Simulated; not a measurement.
**Structure optimisation: arsenic, omega (AlB2-type)**

Theory: DFT, PBE, plane waves (420 eV) with PAW, scalar-relativistic.

k-point mesh 8×8×11, Fermi-Dirac smearing 0.1 eV, no spin polarisation. Cell and atoms relax.

Starting structure:

```cif
data_structure
_symmetry_space_group_name_H-M 'P 1'
_symmetry_Int_Tables_number 1
_cell_length_a 4.6939
_cell_length_b 4.6939
_cell_length_c 2.8774
_cell_angle_alpha 90.000
_cell_angle_beta 90.000
_cell_angle_gamma 120.000
_cell_volume 54.90
loop_
_atom_site_label
_atom_site_type_symbol
_atom_site_fract_x
_atom_site_fract_y
_atom_site_fract_z
_atom_site_occupancy
As1 As 0.00000 0.00000 0.00000 1
As2 As 0.33333 0.66667 0.50000 1
As3 As 0.66667 0.33333 0.50000 1
```

**Question.** The pressure at the start is 4.8 GPa. By how much does the volume change?

**Answer.** From 18.30 to 19.21 Å³ per atom, 5.0 %. The final cell has a = 4.851 Å, c = 2.828 Å (c/a = 0.583).

**Question.** How much energy does the relaxation gain?

**Answer.** 27.4 meV per atom.

Path of the relaxation (the plane waves are chosen anew near the end, which can shift the energy a little):

| step | E − E(final) (meV/atom) | V (Å³/atom) | P (GPa) | max force (eV/Å) |
| --- | --- | --- | --- | --- |
| 0 | 27.40 | 18.301 | 4.79 | 0.000 |
| 1 | 6.04 | 19.883 | -2.59 | 0.000 |
| 2 | 0.45 | 19.342 | -0.55 | 0.000 |
| 3 | 0.19 | 19.207 | 0.01 | 0.000 |
| 4 | 0.18 | 19.210 | 0.00 | 0.000 |
| 5 | 0.00 | 19.210 | 0.01 | 0.000 |

Time and hardware: the PBE relaxation behind this (3 atoms in its input) took 35 s of wall time on one thread (processor not recorded). The program was a development build.
